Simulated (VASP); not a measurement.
# SnO₂, band structure: which settings are enough?

SnO₂, P4_2/mnm (no. 136), 6 atoms in the cell. AM05; PAW potentials Sn_d, O (PBE set). VASP 6.6.1.

Wanted: band energies at the path's corners within 0.02 eV; smallest gap over path and mesh within 0.01 eV.

What the run is for: bands; Route: KPOINTS_OPT.

Caution: the series after EDIFF ran at its loose choice, so their scatter is partly unfinished convergence.

Band energies at the path's corners: the two highest filled and two next bands alone, counted from the valence top.

POSCAR:
```
SnO2
1.0
    4.7380000000      0.0000000000      0.0000000000
    0.0000000000      4.7380000000      0.0000000000
    0.0000000000      0.0000000000      3.1865000000
Sn O
2 4
Direct
    0.5000000000      0.5000000000      0.5000000000
    0.0000000000      0.0000000000      0.0000000000
    0.8071000000      0.1929000000      0.5000000000
    0.6929000000      0.6929000000      0.0000000000
    0.1929000000      0.8071000000      0.5000000000
    0.3071000000      0.3071000000      0.0000000000
```

The series start from Plane-wave cutoff (eV): 460; k-point mesh: 4 × 4 × 6; Electronic threshold (eV): 1e-6; Precision mode (PREC): Accurate; Bands in all (NBANDS): 42; Aspherical gradient terms in the spheres (LASPH): yes. Each series keeps the choices made before it, and each single choice may use up half of a tolerance.

## Plane-wave cutoff (eV)

| Plane-wave cutoff (eV) | Band energies at the path's corners, largest deviation (eV) | Smallest gap over path and mesh (eV) |
|---|---|---|
| 320 | 0.056 | 1.209 |
| 400 | 0.011 | 1.236 |
| 460 | 0.002 | 1.240 |
| 520 | 0.001 | 1.239 |
| 640 (reference) | 0.000 | 1.240 |

Chosen: 460, the loosest value from which every tighter one stays within half of the tolerance.

## k-point mesh

| k-point mesh | Band energies at the path's corners, largest deviation (eV) | Smallest gap over path and mesh (eV) |
|---|---|---|
| 2 × 2 × 2 | 0.043 | 1.197 |
| 2 × 2 × 3 | 0.014 | 1.227 |
| 3 × 3 × 4 | 0.003 | 1.238 |
| 3 × 3 × 5 | 0.002 | 1.239 |
| 4 × 4 × 6 | 0.000 | 1.240 |
| 5 × 5 × 7 | 0.000 | 1.241 |
| 6 × 6 × 9 (reference) | 0.000 | 1.241 |

Chosen: 3 × 3 × 4.

## Electronic threshold (eV)

| Electronic threshold (eV) | Band energies at the path's corners, largest deviation (eV) | Smallest gap over path and mesh (eV) | Time (s) |
|---|---|---|---|
| 0.001 | 0.001 | 1.234 | 63 |
| 0.0001 | 0.001 | 1.238 | 73 |
| 1e-5 | 0.001 | 1.238 | 65 |
| 1e-6 | 0.001 | 1.238 | 71 |
| 1e-7 (reference) | 0.000 | 1.239 | 74 |

Chosen: 0.001.

## Precision mode (PREC)

| Precision mode (PREC) | Band energies at the path's corners, largest deviation (eV) | Smallest gap over path and mesh (eV) | Time (s) |
|---|---|---|---|
| SingleN | 0.001 | 1.235 | 40 |
| Normal | 0.000 | 1.234 | 39 |
| Accurate (reference) | 0.000 | 1.234 | 63 |

Chosen: SingleN.

## Bands in all (NBANDS)

| Bands in all (NBANDS) | Band energies at the path's corners, largest deviation (eV) | Smallest gap over path and mesh (eV) | Time (s) |
|---|---|---|---|
| 28 | 0.138 | 1.234 | 26 |
| 29 | 0.004 | 1.234 | 27 |
| 30 | 0.001 | 1.235 | 28 |
| 32 | 0.001 | 1.235 | 29 |
| 42 | 0.001 | 1.235 | 40 |
| 52 (reference) | 0.000 | 1.235 | 46 |

Chosen: 29.

All of these runs have EDIFF = 0.001, as chosen above, so part of the differences may be unfinished self-consistency or another electronic state.

## Aspherical gradient terms in the spheres (LASPH)

| Aspherical gradient terms in the spheres (LASPH) | Band energies at the path's corners, largest deviation (eV) | Smallest gap over path and mesh (eV) | Time (s) |
|---|---|---|---|
| no | 0.011 | 1.225 | 24 |
| yes (reference) | 0.000 | 1.234 | 27 |

Chosen: yes; the one before it in the list is off by more than half of the tolerance.

## All choices together

| Input | Band energies at the path's corners, largest deviation (eV) | Smallest gap over path and mesh (eV) |
|---|---|---|
| the program's defaults (naive) | 0.016 | 1.225 |
| chosen settings | 0.004 | 1.234 |
| reference settings throughout | 0.000 | 1.241 |

The tolerance is met.

## The input

INCAR:
```
SYSTEM = SnO2
ALGO = Normal ; EDIFF = 0.001
EFERMI = MIDGAP ; ENCUT = 460
GGA = AM ; GGA_COMPAT = .FALSE.
ISMEAR = 0 ; LASPH = .TRUE.
LCHARG = .FALSE. ; LREAL = .FALSE.
LWAVE = .FALSE. ; NBANDS = 29
NELM = 120 ; PREC = SingleN
SIGMA = 0.03
```

KPOINTS:
```
Automatic mesh
0
Gamma
  3 3 4
  0 0 0
```

KPOINTS_OPT:
```
path GXMGZRAZ,XR,MA
5
line-mode
reciprocal
 0.0000000000  0.0000000000  0.0000000000  G
 0.0000000000  0.5000000000  0.0000000000  X

 0.0000000000  0.5000000000  0.0000000000  X
 0.5000000000  0.5000000000  0.0000000000  M

 0.5000000000  0.5000000000  0.0000000000  M
 0.0000000000  0.0000000000  0.0000000000  G

 0.0000000000  0.0000000000  0.0000000000  G
 0.0000000000  0.0000000000  0.5000000000  Z

 0.0000000000  0.0000000000  0.5000000000  Z
 0.0000000000  0.5000000000  0.5000000000  R

 0.0000000000  0.5000000000  0.5000000000  R
 0.5000000000  0.5000000000  0.5000000000  A

 0.5000000000  0.5000000000  0.5000000000  A
 0.0000000000  0.0000000000  0.5000000000  Z

 0.0000000000  0.5000000000  0.0000000000  X
 0.0000000000  0.5000000000  0.5000000000  R

 0.5000000000  0.5000000000  0.0000000000  M
 0.5000000000  0.5000000000  0.5000000000  A
```

Commands:
```
cat potpaw_PBE.64/Sn_d/POTCAR potpaw_PBE.64/O/POTCAR > POTCAR
mpirun -np 1 vasp_std > vasp.out
```

Limits: AM05 gaps are mostly well below measured ones; spin-orbit coupling is off, though it shifts bands of the heavy elements by a tenth of an eV or more; 5 points a segment give these numbers, but are too few to draw the bands.

The chosen input took VASP 6.6.1 27 s on 1 core (Intel Xeon Platinum 8259CL @ 2.50GHz (Skylake/Cascade Lake)), a shared host.

## An input that fails: damping step far too long

It ends without the result that was asked for.

Changes against the starting input:
```
- ALGO = Normal
- NELM = 120
+ ALGO = Damped
+ NELM = 57
+ TIME = 4.0
```
